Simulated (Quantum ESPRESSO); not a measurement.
A run of Quantum ESPRESSO 7.5 is set up as follows.

File pw.in:

```
&CONTROL
  calculation = 'scf'
  prefix = 'pwscf'
  outdir = './tmp'
  pseudo_dir = './pseudo'
  tprnfor = .true.
  tstress = .true.
  disk_io = 'nowf'
/
&SYSTEM
  ibrav = 0
  nat = 3
  ntyp = 2
  ecutwfc = 97
  nbnd = 27
  input_dft = 'revpbe'
  occupations = 'smearing'
  smearing = 'gaussian'
  degauss = 0.00367493
  nspin = 2
  starting_magnetization(1) = 0.0526
  starting_magnetization(2) = 0
/
&ELECTRONS
  conv_thr = 1.2d-07
  electron_maxstep = 100
  mixing_beta = 0.7
  mixing_ndim = 20
/
ATOMIC_SPECIES
Cu    63.5460 Cu.upf
F     18.9984 F.upf
CELL_PARAMETERS angstrom
   2.5939458400   -1.5901404000    0.0000000000
   2.5939458400    1.5901404000    0.0000000000
  -0.0025537700    0.0000000000    3.6580075800
ATOMIC_POSITIONS crystal
Cu     0.0000000000    0.0000000000    0.0000000000
F      0.6879000000    0.6879000000    0.2889000000
F      0.3121000000    0.3121000000    0.7111000000
K_POINTS automatic
7 7 5 0 0 0
HUBBARD {ortho-atomic}
U Cu-3d 3.0
```

Potentials or basis: unnamed-code NC SR PBE.

Command:

```bash
$ OMP_NUM_THREADS=1 mpirun -n 2 pw.x -nk 2 -in pw.in > pw.out
```

(1) What does it give for the largest force?

(2) What does it give for the band gap on the k mesh?

Answers

(1) 1.573 eV/Å.

(2) 0.92 eV, indirect (least direct gap 1.28 eV).

Caveat: the potentials were made for another functional, which shifts forces and pressure; an odd mesh through Γ misses points on the zone boundary, where band edges often lie; a cell with one magnetic atom can't hold antiferromagnetic order, which such compounds often take.

Run time: the revPBE+U single point behind this (3 atoms in its input) needed 2.8 min of wall time on 2 MPI ranks of Arm Neoverse N1. The host was shared, so the time is rough.
